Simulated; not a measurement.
An ordered 4-atom cell of Sr2SO on the rocksalt lattice (P4/mmm), relaxed with r2SCAN in a plane-wave code. Space group P4/mmm (No. 123), tetragonal; conventional cell a = 4.021 Å, c = 5.692 Å, 23.01 Å³ an atom. O is surrounded by 6 Sr at 2.84–2.85 Å; Sr is surrounded by 4 S at 2.84 Å and 2 O at 2.85 Å; S is surrounded by 6 Sr at 2.84–2.85 Å; Sr is surrounded by 4 O at 2.84 Å and 2 S at 2.85 Å.

The axes x, y and z are those of this cell:
```xyz
4
Lattice="4.0209 0.0000 0.0000 0.0000 4.0209 0.0000 0.0000 0.0000 5.6919" Properties=species:S:1:pos:R:3 pbc="T T T"
O     0.0000    0.0000    0.0000
Sr    0.0000    0.0000    2.8459
S     2.0104    2.0104    2.8459
Sr    2.0104    2.0104    0.0000
```

Unstrained: PBE gives a direct gap of 2.201 eV at Γ. The r2SCAN gap is direct at Γ: 2.616 eV. With HSE06 the gap is 3.412 eV and direct, at Γ. Meshes: PBE 6×6×4, r2SCAN 6×6×4, HSE06 4×4×4. Strains are changes of length per length. After each strain the atoms were relaxed again with r2SCAN within the symmetry that the strain leaves, so tilts or polar shifts that break it weren't tested; points keep the names that they have in the unstrained zone. The cell comes from a prototype generator: it can be a known phase or a hypothetical one. Spin polarisation is off.

Question: Estimate what uniaxial -5.47 % along z, other directions held does to the gap.

Answer: PBE: the gap goes from 2.201 to 2.088 eV (-0.113 eV); with r2SCAN the top three valence levels at Γ, grouped 2+1 from the top over 45 meV, become 1+2 over 95 meV. r2SCAN: the gap goes from 2.616 to 2.502 eV (-0.114 eV). HSE06: the gap goes from 3.412 to 3.298 eV (-0.114 eV). The r2SCAN energy rises by 37.2 meV an atom.

Question: For epitaxial +0.55 % in the xy plane, how far does the free direction move, and what happens to the gap?

Answer: The normal strain at zero normal stress is -0.24 %, 0.43 of the in-plane strain with the sign turned. PBE: the gap goes from 2.201 to 2.211 eV (+0.010 eV); with r2SCAN the top three valence levels at Γ, grouped 2+1 from the top over 45 meV, become 2+1 over 36 meV. r2SCAN: the gap goes from 2.616 to 2.625 eV (+0.009 eV). HSE06: the gap goes from 3.412 to 3.420 eV (+0.008 eV).

The meshes of the hybrids are coarse, so their gaps aren't converged to the digits shown.

The splittings at Γ are without spin-orbit coupling, which regroups them where it is of like size or larger.

Wall-clock times with 4 atoms in the input: PBE single point (2 runs), 2.4 to 2.7 s each on 4 threads; r2SCAN single point (3 runs), 5.7 to 17 s each on 2 to 4 threads; PBE band structure, 11 s on 2 threads; PBE relaxation, 34 s on 2 threads; r2SCAN relaxation, 46 s on 2 threads; HSE06 single point (3 runs), 62 s to 3.6 min each on 2 to 4 threads. The processor wasn't recorded. The times give a sense of scale, and aren't a controlled comparison. The program was a development build.
